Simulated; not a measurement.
**YbSi2 (P6/mmm): the equilibrium volume**

Aim: the volume at which the pressure of YbSi2 (P6/mmm) vanishes. The cell was built by placing the elements on the sites of a structure type; the runs don't test whether it is the stable form.

Computed with an electronic-structure code (DFT PBE, scalar-relativistic, plane waves, PAW, unless a step's input says otherwise).

## 1. The system as given

Symmetry: P6/mmm, No. 191, hexagonal system. The conventional cell has a = 3.780 Å, b = 3.780 Å, c = 4.093 Å, α = 90.00°, β = 90.00°, γ = 120.00°. Yb (site symmetry 6/mmm) is surrounded by 12 Si at 2.99 Å. Si (site symmetry -6m2) has 3 Si at 2.18 Å and 6 Yb at 2.99 Å in its first shell of neighbours.

Structure file:

```xyz
3
Lattice="3.7802 0.0000 0.0000 -1.8901 3.2737 0.0000 0.0000 0.0000 4.0930" Properties=species:S:1:pos:R:3 pbc="T T T"
Yb    0.0000    0.0000    0.0000
Si    0.0000    2.1825    2.0465
Si    1.8901    1.0912    2.0465
```

## 2. The first run (PBE, 6×6×4 mesh)

Input file input.yaml:

```yaml
crystal:
  lattice:
    - [3.78017962, 0.0, 0.0]
    - [-1.89008981, 3.27373158, 0.0]
    - [0.0, 0.0, 4.09303508]
  atoms:
    - { symbol: Yb, position: [0.0, 0.0, 0.0] }
    - { symbol: Si, position: [0.3333333333, 0.6666666667, 0.5] }
    - { symbol: Si, position: [0.6666666667, 0.3333333333, 0.5] }
basis:
  ecutwfc: 420
kpoints:
  mp_grid: { grid: [6, 6, 4] }
hamiltonian:
  xc: pbe
scf:
  occupations: { method: gaussian, width: 0.1 }
output:
  forces: true
  stress: true
  eigenvalues: true
```

On the command line:

```
> dft run input.yaml --threads 8 --pin off --max-ram 14336MiB --backend cpu --events-out ev --progress --plain --runs-dir out
```

The log of the run, shortened:

```text
Warning: RAYON_NUM_THREADS=8 ignored (pool sized by the plan → 8); use --threads N
[...]
Pseudopotentials: kind: paw
Pseudopotential: Yb, paw, valence charge 24, recommended cutoff 420 eV (normal), Yb.paw
Pseudopotential: Si, paw, valence charge 4, recommended cutoff 420 eV (normal), Si.paw
Functional definition: PBE
[...]
Crystal: 3 atoms, lattice volume = 50.653 Å³
Basis set: ecut = 420 eV, 985 PW (Γ), exchange–correlation on 54×54×60 points (8 copies of the dense FFT grid, shifted against one another)
Bands: 20, of which v1, the nominal top of the filled ones, is band 16 counted from 1 (15 counted from 0)
Symmetry: 24 space group operations
Space group: P6/mmm (ITA 191), of the structure as read, at distance tolerance 3.7e-5 Å
k-points: 21 of 144
[...]
SCF iter   1: F=—  HF=-15067.618731 eV  |F-HF|=—  |Δ(HF+E_count)|=         —  Δρ=2.19e-3  dr2=5.64e-3  ethr=1.77e-3  ⟨swp⟩=6.6  Hψ=2373  notcnv=0
[...]
SCF iter   7: F=-15067.617338 eV  HF=-15067.617338 eV  |F-HF|=5.01e-8  |Δ(HF+E_count)|=   1.07e-7  Δρ=4.89e-6  dr2=1.47e-8  ethr=3.13e-10  ⟨swp⟩=5.2  Hψ=2133  notcnv=0
[...]
SCF converged after 7 iterations
Free energy (F): -15067.617338 eV
[...]
E sigma→0 (E₀):  -15067.614109 eV
Entropy (-TS):   -0.006458 eV (-2.153 meV/atom)
Fermi energy:    13.934142 eV
[...]
--- Forces (eV/Å), atoms counted from 1 ---
  atom   1  Yb    -0.00000000    -0.00000000     0.00000000
  atom   2  Si     0.00000000     0.00000000     0.00000000
  atom   3  Si    -0.00000000    -0.00000000     0.00000000
[...]
--- Stress (GPa, compression-positive) ---
       21.412821       0.000000       0.000000
       -0.000000      21.412821       0.000000
        0.000000       0.000000       0.143961
  P = ⅓ Tr σ = 14.3232 GPa (143.232 kbar)
--- Band table (eV; the first three rows and the last of 21) ---
  k-point 0: bands = ["-37.4802", "-9.9249", "-9.6632", "-9.6632", "0.7552", "10.7731", "10.7731", "10.7868", "12.3871", "13.0161", "13.0654", "13.0654", "13.1846", "13.1846", "13.3953", "13.4098", "14.9568", "15.5924", "15.5924", "18.0488"]
[...]
```

Run time: 0.46 s. Hardware: 8 threads of AMD EPYC 7R43 (Zen 3), shared host; peak memory 0.4 GiB.

Read off: volume 16.884 Å³/atom, pressure 14.32 GPa, no gap.

## 3. Relaxing cell and atoms (PBE, 6×6×6 mesh)

input.yaml, as its differences from that of step 2:

```diff
@@ -12,3 +12,3 @@
 kpoints:
-  mp_grid: { grid: [6, 6, 4] }
+  mp_grid: { grid: [6, 6, 6] }
 hamiltonian:
@@ -21 +21,6 @@
   eigenvalues: true
+relax:
+  adjacent_minimum: "off"
+  f_tol: 0.05
+  max_steps: 80
+  cell: { stress_tol: 0.5 }
```

On the command line:

```
> dft run input.yaml --threads 8 --pin off --max-ram 14336MiB --backend cpu --events-out ev --progress --plain --runs-dir out
```

The log of the run:

```text
Warning: RAYON_NUM_THREADS=8 ignored (pool sized by the plan → 8); use --threads N
Engine: dft, x86_64-unknown-linux-gnu
[... 4 set-up lines as earlier in the session ...]
  parameter kappa = 0.804
  parameter beta = 0.06672455060314922
  exchange = pbe_x(kappa = kappa, mu = beta*pi^2/3)
  correlation = pbe_c(beta = beta)
Crystal: 3 atoms, lattice volume = 50.653 Å³
Basis set: ecut = 420 eV, 985 PW (Γ), exchange–correlation on 54×54×60 points (8 copies of the dense FFT grid, shifted against one another)
Bands: 20, of which v1, the nominal top of the filled ones, is band 16 counted from 1 (15 counted from 0)
[... 2 set-up lines as earlier in the session ...]
k-points: 28 of 216
Non-local potential: Yb, projectors of the file, l = 0: 3, l = 1: 2, l = 2: 2, l = 3: 3
Non-local potential: Si, projectors of the file, l = 0: 2, l = 1: 2, l = 2: 2
PAW form: soft (Blöchl's): semilocal exchange-correlation on the pseudo side does not see the compensation charge
PAW one-centre angular grid: Yb, 590 points (default); XC on 64 Gauss nodes
PAW one-centre angular grid: Si, 110 points (default); XC on 64 Gauss nodes
Initial density: superposition of atomic densities (neutral atoms: chi_scale 0, normalization atom), corrected by the library's trained network
Initial wavefunctions: pseudopotential atomic-orbital guess
Functional: x = pbe(κ = 0.804, μ = 0.2195149727645171), c = pbe(β = 0.06672455060314922)
SCF iter   1: F=—  HF=-15067.601393 eV  |F-HF|=—  |Δ(HF+E_count)|=         —  Δρ=2.18e-3  dr2=4.08e-3  ethr=1.77e-3  ⟨swp⟩=6.6  Hψ=3134  notcnv=0
preconditioner: auto → Kerker (q_TF=auto, 2.527 Å⁻¹)  [metal: Δε(μ)=0.016 eV  Ē_g=9.619 eV  σ=0.100 eV  W_gap=0.09  n_scr=20 (ndim 8)  ℏωp=28.6 eV  f_vac=0.000  D(μ)=1.83/eV (n_scr^D=20)]
SCF iter   2: F=—  HF=-15067.600877 eV  |F-HF|=—  |Δ(HF+E_count)|=   5.16e-4  Δρ=9.51e-4  dr2=4.49e-4  ethr=1.27e-5  ⟨swp⟩=2.2  Hψ=1137  notcnv=0
SCF iter   3: F=—  HF=-15067.600807 eV  |F-HF|=—  |Δ(HF+E_count)|=   7.02e-5  Δρ=3.67e-4  dr2=1.38e-4  ethr=1.40e-6  ⟨swp⟩=2.2  Hψ=912  notcnv=0
SCF iter   4: F=—  HF=-15067.600798 eV  |F-HF|=—  |Δ(HF+E_count)|=   9.25e-6  Δρ=1.71e-4  dr2=2.54e-5  ethr=4.31e-7  ⟨swp⟩=2.1  Hψ=883  notcnv=0
SCF iter   5: F=—  HF=-15067.600804 eV  |F-HF|=—  |Δ(HF+E_count)|=   6.64e-6  Δρ=3.23e-5  dr2=8.30e-7  ethr=7.92e-8  ⟨swp⟩=2.0  Hψ=862  notcnv=0
SCF iter   6: F=—  HF=-15067.600805 eV  |F-HF|=—  |Δ(HF+E_count)|=   3.24e-7  Δρ=5.21e-5  dr2=1.67e-6  ethr=3.13e-10  ⟨swp⟩=8.6  Hψ=3493  notcnv=0
SCF iter   7: F=—  HF=-15067.600804 eV  |F-HF|=—  |Δ(HF+E_count)|=   1.62e-7  Δρ=1.91e-5  dr2=2.36e-7  ethr=2.59e-9  ⟨swp⟩=1.1  Hψ=579  notcnv=0
SCF iter   8: F=-15067.600804 eV  HF=-15067.600804 eV  |F-HF|=1.51e-8  |Δ(HF+E_count)|=   4.13e-8  Δρ=4.30e-6  dr2=1.04e-8  ethr=3.13e-10  ⟨swp⟩=5.2  Hψ=2397  notcnv=0
SCF 1 converged in 8 iterations: F = -15067.600804 eV  dr2 = 1.04e-8
relax step   1: F+E_penalty+E_count = -15067.60080440 eV  Δ(F+E_penalty+E_count) = +0.000e0 eV  max|allowed force component| = 1.850e-16 eV/Å  Δτ_max = 0.0000 Å  P = +14.589 GPa  Ω = 50.653 Å³  (8 SCF iters, dr2 threshold 1.00e-7 eV, accepted)
[... 15 lines left out ...]
relax step   2: F+E_penalty+E_count = -15067.97643754 eV  Δ(F+E_penalty+E_count) = -3.756e-1 eV  max|allowed force component| = 1.665e-16 eV/Å  Δτ_max = 0.0000 Å  P = +3.318 GPa  Ω = 54.478 Å³  energy of the carried Pulay correction = -8.900e-4 eV  (8 SCF iters, dr2 threshold 3.00e-7 eV, accepted)
[... 10 lines left out ...]
relax step   3: F+E_penalty+E_count = -15068.02518500 eV  Δ(F+E_penalty+E_count) = -4.875e-2 eV  max|allowed force component| = 1.480e-16 eV/Å  Δτ_max = 0.0000 Å  P = +1.356 GPa  Ω = 54.832 Å³  energy of the carried Pulay correction = -1.006e-3 eV  (6 SCF iters, dr2 threshold 3.00e-7 eV, accepted)
[... 12 lines left out ...]
relax step   4: F+E_penalty+E_count = -15068.02930222 eV  Δ(F+E_penalty+E_count) = -4.117e-3 eV  max|allowed force component| = 4.441e-16 eV/Å  Δτ_max = 0.0000 Å  P = +0.193 GPa  Ω = 55.606 Å³  energy of the carried Pulay correction = -1.171e-3 eV  (6 SCF iters, dr2 threshold 3.00e-7 eV, accepted)
[... 13 lines left out ...]
relax step   5: F+E_penalty+E_count = -15068.03181153 eV  Δ(F+E_penalty+E_count) = -2.509e-3 eV  max|allowed force component| = 4.379e-16 eV/Å  Δτ_max = 0.0000 Å  P = +0.245 GPa  Ω = 55.606 Å³  stress off target by 3.40e-1 GPa  SCF on the basis re-selected at this cell (its energy is not comparable with the rows above)  (6 SCF iters)
basis re-selected at this cell: Δ(F+E_penalty+E_count) = -2.509e-3 eV, ΔP = +0.052 GPa vs the last step (what re-selecting the basis moved, of the pressure what is left beyond the Pulay correction that the steps carried, after the strain that the cell walked since its last selection, with what the two solves' SCF thresholds leave and, on support functions, any second-order correction that the steps lacked; it is no measure of the basis error at this ecutwfc). The dense FFT grid was sized anew with the basis: this SCF ran on 30×30×27 points, the steps before it on 27×27×30, so part of this shift can come from that change (see relax.cell in the input reference). This SCF's stress stands 3.40e-1 GPa from its target on what of the cell is left free (relax.cell.stress_tol is 5.00e-1 GPa) and its largest allowed force component is 4.38e-16 eV/Å (relax.f_tol is 5.00e-2 eV/Å): within both
SCF converged after 6 iterations
Free energy (F): -15068.031812 eV
Harris-Foulkes:  -15068.031812 eV  (|F-HF|=3.64e-11)
Internal energy: -15068.027082 eV  (E = F + TS)
E sigma→0 (E₀):  -15068.029447 eV
Entropy (-TS):   -0.004729 eV (-1.576 meV/atom)
Fermi energy:    12.439094 eV
--- Per-component energies (eV) ---
  E_band       = 91.716356
  E_kinetic    = 445.955112
  E_local      = -6511.227625  (includes V_loc(G=0)·N_el)
  E_nonlocal   = 586.971922
  E_hartree    = 2874.782603
  E_xc         = -279.112490
  E_vxc        = -304.154437  (∫ρ·V_xc dr)
  E_paw        = -8371.506156  (= ΣΔE_a)
  E_vpaw       = 124.606510  (= ΣTr[D̂ρ^β])
  E_aug_tail   = 0.000014  (compensation charges beyond the density's cutoff)
  E_ewald      = -3813.890464
  E_smearing   = -0.004729  (= −TS)
  E_closure    = 0.000000  (closes the sum)
  Σ components = -15068.031812   (vs F -15068.031812, Δ=0.00e0)
--- Forces (eV/Å), atoms counted from 1 ---
  atom   1  Yb     0.00000000     0.00000000     0.00000000
  atom   2  Si     0.00000000     0.00000000     0.00000000
  atom   3  Si     0.00000000    -0.00000000     0.00000000
  max |Σ_I F_I| component: 1.85e-17 eV/Å
--- Stress (GPa, compression-positive) ---
        0.340390       0.000000       0.000000
        0.000000       0.340390       0.000000
        0.000000       0.000000       0.054285
  P = ⅓ Tr σ = 0.2450 GPa (2.450 kbar)
--- Band table (eV; the first three rows and the last of 28) ---
  k-point 0: bands = ["-38.9824", "-11.3113", "-11.2356", "-11.2356", "0.2217", "9.2329", "9.2329", "10.3168", "11.0418", "11.6518", "11.6518", "11.7177", "11.7609", "11.7609", "11.9038", "12.0686", "12.3626", "13.9189", "13.9189", "16.5804"]
  k-point 1: bands = ["-38.9817", "-11.3521", "-11.2319", "-11.2319", "0.4548", "8.7992", "9.3693", "9.3693", "11.1932", "11.6610", "11.6610", "11.7908", "11.7914", "11.7914", "11.9040", "12.3819", "13.1972", "13.1972", "13.4548", "16.4336"]
  k-point 2: bands = ["-38.9803", "-11.4320", "-11.2246", "-11.2246", "1.0019", "7.0751", "9.6833", "9.6833", "11.5360", "11.7031", "11.7031", "11.7826", "11.9004", "11.9004", "11.9044", "12.3201", "12.3201", "12.4622", "14.8229", "14.8229"]
  k-point 27: bands = ["-38.9760", "-11.4203", "-11.3097", "-11.3097", "3.6187", "3.6187", "7.5320", "9.7196", "9.7196", "11.7675", "11.7675", "11.7862", "11.8114", "11.8270", "11.8270", "11.8835", "13.6660", "15.8115", "15.8115", "16.9816"]
--- Relaxed structure (4 steps of the walk, 4 accepted, 1 SCFs on fresh bases) ---
  F+E_penalty+E_count = -15068.03181153 eV   max|allowed force component| = 4.379e-16 eV/Å   (the final SCF, on the basis selected at the relaxed cell)
  cell:  # Å, volume = 55.6056 Å³
    - [4.04678311799368, 0.0, 0.0]
    - [-2.02339155899684, 3.504616983788527, 0.0]
    - [0.0, 0.0, 3.9207366988948698]
  atoms:
    - { symbol: Yb, position: [1.5769235196068896e-34, 1.5687948318688874e-34, 0.0] }
    - { symbol: Si, position: [0.3333333333333333, 0.6666666666666666, 0.4999999999999999] }
    - { symbol: Si, position: [0.6666666666666666, 0.3333333333333333, 0.4999999999999999] }
```

Wall time 2.4 s (8 threads of AMD EPYC 7R43 (Zen 3), shared host); peak memory 0.45 GiB.

The steps of the relaxation:

```tsv
step	energy from step 1 (meV/atom)	largest force component (eV/Å)	pressure (GPa)	volume (Å³/atom)
1	0.0	0.000	14.59	16.884
2	-125.2	0.000	3.32	18.159
3	-141.5	0.000	1.36	18.277
4	-142.8	0.000	0.19	18.535
5	-143.7	0.000	0.25	18.535
```

Step 1 is the start. Step 5 repeats the geometry before it on a plane-wave basis chosen anew for the final cell, which shifts the energy by -0.8 meV/atom.

Read off: volume 18.535 Å³/atom, pressure 0.25 GPa, a metal on this mesh.

## 4. Full relaxation

Input file input.yaml:

```yaml
crystal:
  lattice:
    - [4.046783118, 0.0, 0.0]
    - [-2.023391559, 3.5046169838, 0.0]
    - [0.0, 0.0, 3.9207366989]
  atoms:
    - { symbol: Yb, position: [0.0, 0.0, 0.0] }
    - { symbol: Si, position: [0.3333333333, 0.6666666667, 0.5] }
    - { symbol: Si, position: [0.6666666667, 0.3333333333, 0.5] }
basis:
  ecutwfc: 420
kpoints:
  mp_grid: { grid: [9, 9, 8] }
hamiltonian:
  xc: pbe
scf:
  occupations: { method: gaussian, width: 0.05 }
output:
  forces: true
  stress: true
  eigenvalues: true
  write_density: true
  write_potential: true
  elf: true
  volumetric_format: npy
relax:
  adjacent_minimum: "off"
  f_tol: 0.005
  max_steps: 80
  cell: { stress_tol: 0.05 }
```

On the command line:

```
> dft run input.yaml --threads 8 --pin off --max-ram 14336MiB --backend cpu --events-out ev --progress --plain --runs-dir out
```

The log of the run, shortened:

```text
Warning: RAYON_NUM_THREADS=8 ignored (pool sized by the plan → 8); use --threads N
[...]
[... 4 set-up lines as earlier in the session ...]
[...]
Crystal: 3 atoms, lattice volume = 55.606 Å³
Basis set: ecut = 420 eV, 1117 PW (Γ), exchange–correlation on 60×60×54 points (8 copies of the dense FFT grid, shifted against one another)
Bands: 20, of which v1, the nominal top of the filled ones, is band 16 counted from 1 (15 counted from 0)
[... 1 set-up line as earlier in the session ...]
Space group: P6/mmm (ITA 191), of the structure as read, at distance tolerance 3.8e-5 Å
k-points: 60 of 648
[...]
SCF iter   1: F=—  HF=-15068.030970 eV  |F-HF|=—  |Δ(HF+E_count)|=         —  Δρ=8.06e-3  dr2=4.68e-2  ethr=1.77e-3  ⟨swp⟩=6.6  Hψ=6575  notcnv=0
[...]
       -0.000000      -0.037999       0.000000
        0.000000       0.000000      -0.046885
  P = ⅓ Tr σ = -0.0410 GPa (-0.410 kbar)
--- Band table (eV; the first three rows and the last of 60) ---
  k-point 0: bands = ["-38.9981", "-11.3384", "-11.2455", "-11.2455", "0.1960", "9.2131", "9.2131", "10.2808", "11.0359", "11.6310", "11.6310", "11.6975", "11.7443", "11.7443", "11.9014", "12.0437", "12.3541", "13.8884", "13.8884", "16.5554"]
[...]
--- Relaxed structure (2 steps of the walk, 2 accepted, 1 SCFs on fresh bases) ---
  F+E_penalty+E_count = -15068.02641575 eV   max|allowed force component| = 1.480e-16 eV/Å   (the final SCF, on the basis selected at the relaxed cell)
  cell:  # Å, volume = 55.6841 Å³
    - [4.045999307119912, 0.0, 0.0]
    - [-2.022999653559956, 3.5039381836600807, 0.0]
    - [0.0, 0.0, 3.9277972711358835]
  atoms:
    - { symbol: Yb, position: [1.6818734419641726e-36, -2.385159627383722e-38, 0.0] }
    - { symbol: Si, position: [0.3333333333333333, 0.6666666666666666, 0.49999999999999994] }
    - { symbol: Si, position: [0.6666666666666666, 0.3333333333333333, 0.49999999999999994] }
```

It took 2.2 s on 8 threads of AMD EPYC 7R43 (Zen 3), shared host; peak memory 0.51 GiB.

How the relaxation went:

```tsv
step	energy from step 1 (meV/atom)	largest force component (eV/Å)	pressure (GPa)	volume (Å³/atom)
1	0.0	0.000	0.03	18.535
2	0.0	0.000	-0.04	18.561
3	0.0	0.000	-0.04	18.561
```

Step 1 is the start. Step 3 repeats the geometry before it on a plane-wave basis chosen anew for the final cell, which leaves the energy as it was. The run keeps the 24 symmetry operations that it found, so it can't reach a distortion that breaks them.

Read off: volume 18.561 Å³/atom, pressure -0.04 GPa, metallic.

## 5. The volume search in one table

```tsv
step	level	mesh	relaxed	volume (Å³/atom)	pressure (GPa)
2	PBE	6×6×4	nothing	16.884	14.32
3	PBE	6×6×6	all	18.535	0.25
4	PBE	9×9×8	all	18.561	-0.04
```

The cell before and after:

| cell as typed | before | after | change |
| --- | --- | --- | --- |
| a (Å) | 3.780 | 4.046 | +7.0 % |
| b (Å) | 3.780 | 4.046 | +7.0 % |
| c (Å) | 4.093 | 3.928 | -4.0 % |
| volume (Å³/atom) | 16.884 | 18.561 | +9.9 % |
| shortest distance (Å) | 2.182 | 2.336 | +7.0 % |
| space group | P6/mmm | P6/mmm | same |

## 6. What came out

| quantity | value |
| --- | --- |
| volume | 18.561 Å³/atom |
| pressure | -0.04 GPa |
| conventional cell | a = 4.046 Å, b = 4.046 Å, c = 3.928 Å, α = 90.00°, β = 90.00°, γ = 120.00° |
| gap on the mesh | none (metal) |

**Reading.** Over the 3 runs shown the cell moved from 16.88 to 18.56 Å³/atom, a change of +9.9 %, where the pressure is zero within 0.04 GPa. Spin polarisation wasn't allowed in this run. No U acts on the 4f shell, so its levels can lie too near the Fermi level. Spin–orbit coupling is left out, though the cell holds Yb; it splits the 4f levels.
